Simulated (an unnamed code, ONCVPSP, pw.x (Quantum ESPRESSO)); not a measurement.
## From atom to crystal: ONCV potential for ruthenium (Ru)

```
Element                 : ruthenium
Generator               : ONCVPSP 4.0.1.1 (patched build)
Type                    : optimised norm-conserving Vanderbilt (ONCV)
Functional              : PBE
Relativity              : scalar-relativistic
Frozen core             : [Ar] 3d10
Valence charge          : 16
Reference configuration : 4s2 4p6 4d7 5s1
Partial waves           : 4s+5s: rc 1.65 bohr, ncon 4, nbas 9, qcut 9.4 1/bohr, 3 projectors, debl 3.6 Ha; 4p: rc 1.65 bohr, ncon 3, nbas 7, qcut 8.3 1/bohr, 1 projector; 4d: rc 2.10 bohr, ncon 3, nbas 8, qcut 6.2 1/bohr, 1 projector
Local potential         : polynomial inside 1.15 bohr (lpopt 5, dvloc0 4 Ha)
Core correction         : none
```

Crystal test: fcc Ru in pw.x 7.5, no spin, 15³ k-points, Fermi–Dirac smearing 0.01 Ry, cutoffs 75/300 Ry. The reference is all-electron LAPW (unnamed code) with the same functional, mesh and smearing; V0 and B0 come from Birch–Murnaghan fits to the pressures at five volumes. Errors are pseudo minus all-electron; Δ is the rms difference of the E(V) curves that follow from these fits, minima aligned, over ±6 % about the mean V0. Mesh and smearing are coarse, so the numbers serve the comparison and aren't converged zero-temperature values; the lattice is a test structure that the element need not adopt.

All-electron: a0 = 3.812 Å (V0 = 13.85 Å³/atom), B0 = 303.1 GPa.

How far does the potential miss the all-electron equation of state?

mean pressure error (GPa): -1.37; a0 (Å): 3.807; a0 error (%): -0.15; B0 error (%): +3.0; Δ (meV/atom): 4.1.

| V (Å³/atom) | P all-electron (GPa) | P pseudo (GPa) |
| --- | --- | --- |
| 13.123 | 18.67 | 17.43 |
| 13.469 | 9.10 | 7.78 |
| 13.814 | 0.83 | -0.55 |
| 14.159 | -6.32 | -7.75 |
| 14.505 | -12.49 | -13.96 |

At the middle volume, how do free energy and pressure move when the wave cutoff is lowered (ecutrho kept at four times it)?

| cutoff (Ry) | shift of F (meV/atom) | shift of P (GPa) |
| --- | --- | --- |
| 34 | +1718.6 | -71.95 |
| 45 | +267.1 | -16.58 |
| 60 | +12.2 | -1.28 |

The run at the middle volume (120 k-points, 9 iterations) took about 25 s on one core of a shared host (Intel(R) Xeon(R) Platinum 8488C, 96 threads, 744 GiB, load 97).
